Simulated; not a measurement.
System: LaS (rock salt type), 2 atoms in the cell.

Computed with PBE, all-electron LAPW, point nucleus.

k-mesh 8×8×8 Γ-centred; Fermi–Dirac smearing of 0.1 eV; no spin polarisation; no spin–orbit coupling.

```
CELL_PARAMETERS angstrom
0.00000 2.94000 2.94000
2.94000 0.00000 2.94000
2.94000 2.94000 0.00000
ATOMIC_POSITIONS crystal
La 0.00000 0.00000 0.00000
S 0.50000 0.50000 0.50000
```

Question: Would the cell expand or shrink if it were free to relax?

Answer: The pressure is 0.22 GPa, so at these settings the cell is compressed and would expand.

The k-mesh is modest, so these values aren't fully converged in k.
